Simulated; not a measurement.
Trial structure of RbHg, not yet relaxed:

```
CELL_PARAMETERS angstrom
3.67243 0.00000 0.00000
-1.83621 3.18041 0.00000
0.00000 0.00000 5.83718
ATOMIC_POSITIONS crystal
Rb 0.66667 0.33333 0.50000
Hg 0.33333 0.66667 0.00000
```

Level of theory: DFT PBE, scalar-relativistic, plane waves, PAW. Plane waves to 420 eV, a k mesh through Γ of 6×6×4 on the computed 2-atom cell and Gaussian smearing (0.10 eV); no spin polarisation.

Energies over the elements count from the elements' standard structures at the same level, with no fitted energy shifts. The references include crystalline Hg.

Question: Estimate its pressure, forces and energy as it stands.

Answer: The pressure is 4.0 GPa (the mean over three directions, positive in compression), the largest force is 0.00 eV/Å (symmetry fixes the atoms), and the energy is +0.10 eV/atom against the elements. The shortest distance is 3.61 Å.

Question: Is it a good guess?

Answer: A rough one: relaxing gains about 0.23 eV/atom (the start's value is from the coarse mesh, so the gain is rough) in 23 ionic steps and ends at −0.13 eV/atom on the finer mesh. The symmetry stays P-6m2 (No. 187). The end has the tungsten carbide type. The volume per atom grows by 52.4 %, from 34.1 to 52.0 Å³. The shortest distance goes from 3.61 Å (Rb–Hg) to 3.76 Å (Rb–Hg). The ratio c/a of the conventional cell changes by a factor of 0.61. Conventional cell: a = 4.987 Å, c = 4.825 Å. Rb is surrounded by 6 Hg at 3.76 Å and 8 Rb at 4.82–4.99 Å; Hg is surrounded by 6 Rb at 3.76 Å.

The last run used a 12×12×12 mesh for its 2-atom cell and Gaussian smearing of 0.10 eV. These runs have no spin–orbit coupling, which can matter for Hg. The relaxation can't lower the symmetry of the start, and the grade says only how near the guess is to its own end. Symmetry constrained the relaxation, so the result can be a saddle point.

Wall time of the runs with 2 atoms in the input, where recorded: PBE single point, 4.2 s; PBE cell relaxation (2 runs), 4.3 to 20 min each. They ran on one thread of Arm Neoverse N1. Launch command: `dft run input.yaml --threads 1 --pin off --max-ram 2560MiB --backend cpu --events-out ev --progress --plain --runs-dir out`. This isn't a like-for-like benchmark. The hosts were shared, so the times are rough. The program was a development build.
